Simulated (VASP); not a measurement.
# Settings for Ga₂O₃: band structure

Ga₂O₃, C2/m (no. 12), 10 atoms in the cell. PBEsol; PAW potentials Ga_d, O (PBE set). VASP 6.6.1.

Wanted: band energies at the path's corners within 0.02 eV; smallest gap over path and mesh within 0.01 eV.

What the run is for: bands; Route: KPOINTS_OPT.

Caution: the series after EDIFF ran at its loose choice, so their scatter is partly unfinished convergence.

Band energies at the path's corners: the two highest filled and two next bands alone, counted from the valence top.

POSCAR:
```
Ga2O3
1.0
    6.1070000000     -1.5185500000      0.0000000000
    6.1070000000      1.5185500000      0.0000000000
   -1.3859888959      0.0000000000      5.6300087380
Ga O
4 6
Direct
    0.3413400000      0.3413400000      0.6859800000
    0.6586600000      0.6586600000      0.3140200000
    0.9095000000      0.9095000000      0.2054000000
    0.0905000000      0.0905000000      0.7946000000
    0.5041000000      0.5041000000      0.7434000000
    0.4959000000      0.4959000000      0.2566000000
    0.8267000000      0.8267000000      0.4368000000
    0.1733000000      0.1733000000      0.5632000000
    0.8355000000      0.8355000000      0.8902000000
    0.1645000000      0.1645000000      0.1098000000
```

The series start from Plane-wave cutoff (eV): 460; k-point mesh: 6 × 6 × 3; Electronic threshold (eV): 1e-6; Precision mode (PREC): Accurate; Bands in all (NBANDS): 64; Aspherical gradient terms in the spheres (LASPH): yes. Each series keeps the choices made before it, and each single choice may use up half of a tolerance.

## Plane-wave cutoff (eV)

| Plane-wave cutoff (eV) | Band energies at the path's corners, largest deviation (eV) | Smallest gap over path and mesh (eV) | Time (s) |
|---|---|---|---|
| 320 | 0.044 | 2.303 | 109 |
| 400 | 0.010 | 2.349 | 137 |
| 460 | 0.001 | 2.347 | 214 |
| 520 | 0.002 | 2.346 | 174 |
| 640 (reference) | 0.000 | 2.347 | 290 |

Chosen: 400, the loosest value from which every tighter one stays within half of the tolerance.

## k-point mesh

| k-point mesh | Band energies at the path's corners, largest deviation (eV) | Smallest gap over path and mesh (eV) | Time (s) |
|---|---|---|---|
| 3 × 3 × 2 | 0.013 | 2.339 | 84 |
| 4 × 4 × 2 | 0.007 | 2.345 | 97 |
| 5 × 5 × 3 | 0.006 | 2.349 | 93 |
| 6 × 6 × 3 | 0.006 | 2.349 | 137 |
| 8 × 8 × 4 | 0.001 | 2.343 | 175 |
| 9 × 9 × 5 (reference) | 0.000 | 2.344 | 206 |

Chosen: 8 × 8 × 4.

## Electronic threshold (eV)

| Electronic threshold (eV) | Band energies at the path's corners, largest deviation (eV) | Smallest gap over path and mesh (eV) | Time (s) |
|---|---|---|---|
| 0.001 | 0.002 | 2.341 | 113 |
| 0.0001 | 0.001 | 2.343 | 129 |
| 1e-5 | 0.000 | 2.343 | 141 |
| 1e-6 | 0.001 | 2.343 | 132 |
| 1e-7 (reference) | 0.000 | 2.343 | 169 |

Chosen: 0.001.

## Precision mode (PREC)

| Precision mode (PREC) | Band energies at the path's corners, largest deviation (eV) | Smallest gap over path and mesh (eV) | Time (s) |
|---|---|---|---|
| SingleN | 0.013 | 2.353 | 57 |
| Normal | 0.001 | 2.342 | 52 |
| Accurate (reference) | 0.000 | 2.341 | 113 |

Chosen: Normal.

## Bands in all (NBANDS)

| Bands in all (NBANDS) | Band energies at the path's corners, largest deviation (eV) | Smallest gap over path and mesh (eV) | Time (s) |
|---|---|---|---|
| 46 | 0.022 | 2.334 | 42 |
| 47 | 0.009 | 2.334 | 41 |
| 48 | 0.009 | 2.334 | 41 |
| 50 | 0.010 | 2.334 | 45 |
| 64 | 0.002 | 2.342 | 52 |
| 74 (reference) | 0.000 | 2.343 | 64 |

Chosen: 64.

All of these runs have EDIFF = 0.001, as chosen above, so part of the differences may be unfinished self-consistency or another electronic state.

## Aspherical gradient terms in the spheres (LASPH)

| Aspherical gradient terms in the spheres (LASPH) | Band energies at the path's corners, largest deviation (eV) | Smallest gap over path and mesh (eV) | Time (s) |
|---|---|---|---|
| yes | 0.000 | 2.342 | 52 |
| no | 0.008 | 2.335 | 56 |

Chosen: yes; no other choice that stays within half of the tolerance saves 30 % of the time.

## All choices together

| Input | Band energies at the path's corners, largest deviation (eV) | Smallest gap over path and mesh (eV) | Time (s) |
|---|---|---|---|
| the program's defaults (naive) | 0.009 | 2.341 | 56 |
| chosen settings | 0.008 | 2.342 | 52 |
| reference settings throughout | 0.000 | 2.342 | 867 |

The tolerance is met.

## The input

INCAR:
```
ALGO = Normal
EDIFF = 0.001
EFERMI = MIDGAP
ENCUT = 400
GGA = PS
GGA_COMPAT = False
ISMEAR = 0
KPAR = 8
LASPH = True
LCHARG = False
LREAL = False
LWAVE = False
NBANDS = 64
NELM = 120
PREC = Normal
SIGMA = 0.03
```

KPOINTS:
```
Automatic mesh
0
Gamma
  8 8 4
  0 0 0
```

KPOINTS_OPT:
```
path XGY,LGZ,NGM,RG
5
line-mode
reciprocal
 0.0000000000  0.5000000000  0.0000000000  X
 0.0000000000  0.0000000000  0.0000000000  G

 0.0000000000  0.0000000000  0.0000000000  G
 0.0000000000  0.0000000000 -0.5000000000  Y

 0.0000000000  0.5000000000 -0.5000000000  L
 0.0000000000  0.0000000000  0.0000000000  G

 0.0000000000  0.0000000000  0.0000000000  G
-0.5000000000 -0.5000000000  0.5000000000  Z

-0.5000000000  0.0000000000  0.5000000000  N
 0.0000000000  0.0000000000  0.0000000000  G

 0.0000000000  0.0000000000  0.0000000000  G
-0.5000000000 -0.5000000000  0.0000000000  M

-0.5000000000  0.0000000000  0.0000000000  R
 0.0000000000  0.0000000000  0.0000000000  G
```

Commands:
```
cat potpaw_PBE.64/Ga_d/POTCAR potpaw_PBE.64/O/POTCAR > POTCAR
mpirun -np 8 vasp_std > vasp.out
```

The naive input happens to agree within the tolerance here, in 56 s.

Limits: PBEsol gaps are mostly well below measured ones; 5 points a segment give these numbers, but are too few to draw the bands.

The chosen input took VASP 6.6.1 52 s on 8 cores (Intel Xeon Platinum 8488C (Sapphire Rapids)), a shared host.

## An input that fails: k-point groups that do not divide the ranks

VASP's message: M_divide: can not subdivide            8 nodes by           7.

Changes against the starting input:
```
- NELM = 120
- KPAR = 8
+ NELM = 51
+ KPAR = 7
```
